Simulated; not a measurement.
All numbers below come from DFT PBE, scalar-relativistic, plane waves, PAW. Settings: cutoff 420 eV, Γ-centred meshes spaced at most about 0.3 Å⁻¹, and about 0.25 Å⁻¹ or finer for metals (2π included), Gaussian smearing. No spin polarisation in the final relaxations.

These are static total energies at zero pressure. All come from trial cells, and lower structures may exist.

**Question.** Which of these relaxed structures of LiZrN is the lowest in energy?
A.

```xyz
3
Lattice="3.2913 0.0000 0.0000 -1.6457 2.8504 0.0000 0.0000 0.0000 3.3712" Properties=species:S:1:pos:R:3 pbc="T T T"
Li    0.0000    0.0000    1.6856
Zr    1.6457    0.9501    0.0000
N     0.0000    1.9002    1.6856
```

B.

```xyz
6
Lattice="4.0530 0.0000 0.0000 0.0000 4.0530 0.0000 0.0000 0.0000 6.9133" Properties=species:S:1:pos:R:3 pbc="T T T"
Li    0.0000    2.0265    4.0201
Li    2.0265    0.0000    2.8932
Zr    0.0000    2.0265    0.6730
Zr    2.0265    0.0000    6.2403
N     0.0000    0.0000    0.0000
N     2.0265    2.0265    0.0000
```

C.

```xyz
3
Lattice="3.5755 0.0000 0.0000 -1.7878 3.0965 0.0000 0.0000 0.0000 5.2170" Properties=species:S:1:pos:R:3 pbc="T T T"
Li    0.0000    2.0643    0.0000
Zr    1.7878    1.0322    2.6085
N     0.0000    0.0000    2.6085
```

D.

```xyz
3
Lattice="3.1547 0.0000 0.0000 0.0000 3.1547 0.0000 0.0000 0.0000 4.1131" Properties=species:S:1:pos:R:3 pbc="T T T"
Li    0.0000    0.0000    2.0565
Zr    1.5774    1.5774    0.0000
N     0.0000    0.0000    0.0000
```

**Answer.** D. It has space group P4/mmm (No. 123); the next, B, with space group P4/nmm (No. 129), lies 215 meV/atom higher. Counting N atoms around Li and Zr (those within 1.25 times the shortest such distance or 1.15 times the sum of covalent radii, 1.27 where that leaves under three; the shortest distance is added where it exceeds 1.18 times the sum of covalent radii), the lowest has Li 2, Zr 4 and the next has Li 4 from 3.5 Å, Zr 4.

Cells relaxed within their symmetry can be saddle points. Some structure types and database cells were kept out of the candidates from the start, so a known form may be missing.

Run times: 4 of the runs behind this (PBE cell relaxation; inputs of 3 to 6 atoms) needed 92 s to 3.9 min of wall time each, on one thread of Intel Xeon at 2.5 GHz (Skylake/Cascade Lake). Launch command: `dft run input.yaml --threads 1 --pin off --max-ram 2560MiB --backend cpu --events-out ev --progress --plain --runs-dir out`. The hosts were shared, so the times are rough. The program was a development build.
